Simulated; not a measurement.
## Deforming MoC

```xyz
2
Lattice="0.0000 2.1839 2.1839 2.1839 0.0000 2.1839 2.1839 2.1839 0.0000" Properties=species:S:1:pos:R:3 pbc="T T T"
Mo    0.0000    0.0000    0.0000
C     2.1839    2.1839    2.1839
```

Atoms are numbered in the order listed.

The conventional cell has a = 4.368 Å, b = 4.368 Å, c = 4.368 Å, α = 90.00°, β = 90.00°, γ = 90.00°. Around Mo (atom 1) lie 6 C at 2.18 Å. C (atom 2) has 6 Mo at 2.18 Å as nearest neighbours.

The cell was built from the rocksalt type and relaxed in the same program, and has space group Fm-3m; it needn't be a known or the stable phase.

All numbers below come from DFT, PBE, all-electron LAPW, scalar-relativistic.

Settings: a Γ-centred 16×16×16 k mesh, Fermi–Dirac smearing of 0.08 eV, basis error target 0.25 meV/atom, no spin polarisation.

The unchanged cell is at -0.07 GPa, so energy changes include a term −P ΔV where the volume moves.

In a metal, stresses and small energies carry noise from the k mesh.

x, y and z are the Cartesian axes of the cell as listed; fractional coordinates follow a strain, and an engineering shear is twice the off-diagonal strain component.

Problem. With this change (equal xy, yz and zx engineering shear strains of -1.5 %), what becomes of the energy and stress?

Solution. Energy change +3 meV/atom; stress change (xx, yy, zz, yz, xz, xy) 0.08, 0.08, 0.08, 1.79, 1.79, 1.79 GPa, compression positive.

With x and y strained by +2 %, z held: energy change +20 meV/atom; stress change (xx, yy, zz, yz, xz, xy) -14.48, -14.48, -6.56, 0.00, 0.00, 0.00 GPa, compression positive.

With atom 2 (C) moved by (0.0173, 0.0173, 0.0173) Å: energy change +1 meV/atom; stress change (xx, yy, zz, yz, xz, xy) 0.12, 0.12, 0.12, -0.02, -0.02, -0.02 GPa, compression positive; change of the force on C2 (-0.098, -0.098, -0.098) eV/Å.

Problem. What force constant does this one finite step give for C2 along its displacement (all its periodic images move with it)?

Solution. k = −ΔF·u/|u|² = 5.64 eV/Å², so the force pulls the atom back.

Timing: 4 timed runs behind this (inputs of 2 atoms) took 43 to 94 s of wall time each, on one thread (processor not recorded). The program was a development build.
